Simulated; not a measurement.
# Forms of NdSb: one energy to predict

Method: DFT PBE, scalar-relativistic, plane waves, PAW, and for the lanthanide a 4f-in-core norm-conserving potential. All cells share a 660 eV cutoff and Γ-centred k meshes spaced at most about 0.3 Å⁻¹ (about 0.25 or finer for metals, 2π included). No spin polarisation.

All energies are static (0 K, no zero-point motion). Rows are sorted by volume; energies count from the lowest form computed. Coordination counts Sb atoms around Nd (those within 1.25 times the shortest such distance or 1.15 times the sum of covalent radii, 1.27 where that leaves under three; a plus sign parts nearer from farther groups).

| row | form | source | atoms | coordination | V (Å³/atom) | gap on mesh (eV) | ΔE (meV/atom) |
| --- | --- | --- | --- | --- | --- | --- | --- |
| 1 | tetragonally distorted caesium chloride type, P4/mmm | COD | 2 | Nd 8 | 28.9 | 0 | 266 |
| 2 | Cmcm | invented | 4 | Nd 5+2 | 30.9 | 0 | 142 |
| 3 | anti-nickel arsenide type, P6_3/mmc | invented | 4 | Nd 6 | 32.1 | 0 | ? |
| 4 | rock salt type, Fm-3m | COD | 2 | Nd 6 | 32.5 | 0 | 0 |
| 5 | nickel arsenide type, P6_3/mmc | invented | 4 | Nd 6 | 33.7 | 0 | 126 |

The cell of row 3:

```
CELL_PARAMETERS angstrom
4.65837 0.00000 0.00000
-2.32919 4.03427 0.00000
0.00000 0.00000 6.83579
ATOMIC_POSITIONS crystal
Nd 0.66667 0.33333 0.75000
Nd 0.33333 0.66667 0.25000
Sb 0.00000 0.00000 0.50000
Sb 0.00000 0.00000 0.00000
```

Problem. How far above the lowest form does the open row lie?

Solution. 113 meV/atom, which puts it above row 4 and below row 5. Counting Sb atoms around Nd, row 3 and the lowest form (row 4) both have Nd 6.

The lowest form is a structure that the Crystallography Open Database (COD) lists.

The k mesh leaves some 4 meV/atom of noise in the energy of each metallic cell. These runs have no spin–orbit coupling, which can matter for Sb. Cells relaxed within their symmetry can be saddle points. Some types were kept out of the candidates beforehand, so the set may lack a known form.

The lanthanide is trivalent by construction, without f bands, f moments or other valences.
